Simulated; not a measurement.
# AlInAs2 (ordering on zincblende) under strain

An ordered 4-atom cell of AlInAs2 on the zincblende lattice (P-4m2), relaxed with r2SCAN. It is tetragonal, P-4m2 (No. 115); a = 4.161 Å, c = 5.889 Å in the conventional setting, 25.49 Å³ an atom. Al has 4 As at 2.48 Å; As has 2 Al at 2.48 Å and 2 In at 2.62 Å; In has 4 As at 2.62 Å.

The axes x, y and z are those of this cell:
```xyz
4
Lattice="4.1608 0.0000 0.0000 0.0000 4.1608 0.0000 0.0000 0.0000 5.8893" Properties=species:S:1:pos:R:3 pbc="T T T"
Al    0.0000    0.0000    0.0000
As    0.0000    2.0804    1.3459
In    2.0804    2.0804    2.9447
As    2.0804    0.0000    4.5434
```

Unstrained: With PBE the gap is 0.680 eV and direct, at Γ. The r2SCAN gap is direct at Γ: 1.196 eV. With HSE06 the gap is 1.486 eV and direct, at Γ. Meshes: PBE 6×6×4, r2SCAN 6×6×4, HSE06 4×4×4. Strains are changes of length per length. After each strain the atoms were relaxed again with r2SCAN within the symmetry that the strain leaves, so tilts or polar shifts that break it weren't tested; points keep the names that they have in the unstrained zone. No spin polarisation and no zero-point or thermal motion; the cell was built from a prototype and may be hypothetical.

Changes of the least gap in eV (an overlap counts as a negative gap):
```json
{"strain": "uniaxial -5.73 % along z", "volume change (%)": "-5.7", "space group": "P-4m2", "PBE": "+0.433", "r2SCAN": "+0.464", "HSE06": "+0.478", "energy rise, r2SCAN (meV/atom)": "25.9"}
{"strain": "uniaxial +0.33 % along x", "volume change (%)": "+0.3", "space group": "Pmm2", "PBE": "-0.030", "r2SCAN": "-0.031", "HSE06": "-0.033", "energy rise, r2SCAN (meV/atom)": "0.1"}
```

Uniaxial -5.73 % along z, other directions held. HSE06: the gap goes from 1.486 to 1.964 eV (+0.478 eV); with r2SCAN the top three valence levels at Γ, grouped 2+1 from the top over 288 meV, become 2+1 over 170 meV. Stress change with r2SCAN, compression positive: xx +3.55, yy +3.55, zz +5.79 GPa.

Uniaxial +0.33 % along x, other directions held. HSE06: the gap goes from 1.486 to 1.453 eV (-0.033 eV); with r2SCAN the top three valence levels at Γ, grouped 2+1 from the top over 288 meV, become 1+1+1 over 291 meV. Stress change with r2SCAN, compression positive: xx -0.40, yy -0.09, zz -0.17 GPa.

Spin-orbit coupling is left out, which matters wherever the heavy atoms make up the band edges.

The meshes of the hybrids are coarse, so their gaps aren't converged to the digits shown.

The splittings at Γ are without spin-orbit coupling, which regroups them where it is of like size or larger.

Wall-clock times with 4 atoms in the input: PBE single point (2 runs), 2.9 to 4.2 s each on 4 threads; r2SCAN single point (3 runs), 6.2 to 15 s each on 2 to 4 threads; PBE band structure, 10 s on 2 threads; PBE relaxation, 22 s on 2 threads; r2SCAN relaxation, 43 s on 2 threads; HSE06 single point (3 runs), 53 s to 2 min each on 2 to 4 threads. They ran on Arm Neoverse V1 (where recorded). Launch command of the longest: `dft run input.yaml --threads 2 --pin off --max-ram 2211MiB --backend cpu --events-out ev --progress --plain --runs-dir out`. Each time covers all that its run computed. Some hosts were shared, and the program was a development build.
